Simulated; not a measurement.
**Ga3BAs4: which arrangement of Ga and B?**

Level of theory: DFT PBE, scalar-relativistic, plane waves, PAW. Settings: cutoff 420 eV, Γ-centred meshes spaced at most about 0.3 Å⁻¹ (2π included), Gaussian smearing. No spin polarisation.

All energies are static (0 K, no zero-point motion). Each row is a relaxed arrangement of Ga and B on shared sites of the zinc blende type. The column n gives the unlike atoms among the 12 nearest shared sites, averaged over those sites; energies count from the lowest row.

| row | space group | source | atoms | n (of 12) | V (Å³/atom) | gap on mesh (eV) | ΔE (meV/atom) |
| --- | --- | --- | --- | --- | --- | --- | --- |
| 1 | P-4m2 (No. 115) | invented | 8 | 4.00 | 21.01 | 0.36 | 64 |
| 2 | Amm2 (No. 38) | invented | 8 | 5.00 | 21.08 | 0.07 | ? |
| 3 | I-42m (No. 121) | invented | 8 | 6.00 | 20.84 | 0.66 | 0 |

The cell of row 2:

```
Ga B As
1.0
     3.89340    0.00000    0.00000
     0.00000    3.90115    5.55081
     0.00000   -3.90115    5.55081
Ga B As
3 1 4
Cartesian
  1.9467 -1.9538 2.7828
  1.9467 1.9538 2.7828
  0.0000 0.0000 5.5356
  0.0000 0.0000 11.0678
  1.9467 0.0000 1.1872
  0.0000 -2.1296 4.2834
  0.0000 2.1296 4.2834
  1.9467 0.0000 6.9328
```

**Question.** Take rows 1 and 3 to fix a model with nearest pairs alone, and estimate the missing value.

**Answer.** The slope is (0 − 64)/(6.00 − 4.00) = -32 meV/atom for each unlike neighbour. At n = 5.00 that gives 64 + (-32) × (5.00 − 4.00) = 32 meV/atom. The computed value is 69 meV/atom, so the model is off by -37. Nearest pairs aren't enough here: farther pairs and the strain of relaxing around atoms of unlike size count too.

Kohn–Sham gaps at this level usually fall short of measured ones. Only small cells were tried; in real samples the shared sites are often disordered. Some candidate types were left out of the draw beforehand, so a known form may be missing.

Cost: 3 of the runs behind this (PBE cell relaxation; inputs of 8 atoms) took 7.3 to 16 min of wall time each, on one thread of Intel Xeon at 2.5 GHz (Skylake/Cascade Lake). Launch command: `dft run input.yaml --threads 1 --pin off --max-ram 2560MiB --backend cpu --events-out ev --progress --plain --runs-dir out`. The hosts were shared, so the times are rough. The program was a development build.
